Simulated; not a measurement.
MgTi2: the effect of target pressure

Crystal: MgTi2.

```
CELL_PARAMETERS angstrom
4.74624 0.00000 0.00000
-2.37312 4.11037 0.00000
0.00000 0.00000 2.81445
ATOMIC_POSITIONS crystal
Mg 0.00000 0.00000 0.00000
Ti 0.33333 0.66667 0.50000
Ti 0.66667 0.33333 0.50000
```

The cell was built by a generator and needn't be a form met in nature.

Alike in all runs:

| Quantity | Value |
| --- | --- |
| Program | unnamed code |
| Task | relaxation of cell and atoms |
| Functional | LDA |
| Potentials or basis | built-in PAW |
| Cutoff | 420 eV (not typed: the program's choice for these potentials) |
| k mesh | 7 × 7 × 9 |
| Occupations | fermi-dirac, width 0.05 eV |
| Spin | no spin polarisation |

Each run relaxes the cell or the atoms first.

```csv
target pressure,target pressure,relaxed volume (Å³/atom)
0 GPa,-,16.90
2 GPa,2 GPa,16.53
5 GPa,5 GPa,16.06
10 GPa,10 GPa,15.37
20 GPa,20 GPa,?
30 GPa,30 GPa,13.49
```

**Question.** What does the run with target pressure 20 GPa give?

**Answer.** Relaxed volume 14.30 Å³/atom.

Worked out: In Murnaghan's law V^(-B') rises as a straight line in P. The other rows fit best with B' = 3.3, V0 = 16.90 Å³/atom and B0 = 90 GPa, which gives 14.30 Å³/atom at 20 GPa, against the run's 14.30.

Caveats: the plane-wave basis is chosen anew once the cell has moved, so the energies of steps on either side of that aren't comparable; the PAW data sets come from PBE, with cores solved anew for the run's functional, which leaves a small shift of forces and pressure; the volume moved by over 15 % (some runs).

Time and hardware: 6 timed runs behind this (LDA cell relaxation; inputs of 3 atoms) took 7.8 to 11 s of wall time each (median 10 s), on 2 threads of Arm Neoverse V2. Launch command: `dft run input.yaml --threads 2 --pin off --max-ram 5632MiB --backend cpu --events-out ev --progress --plain --runs-dir out`. The hosts were shared with other jobs. The program was a development build.
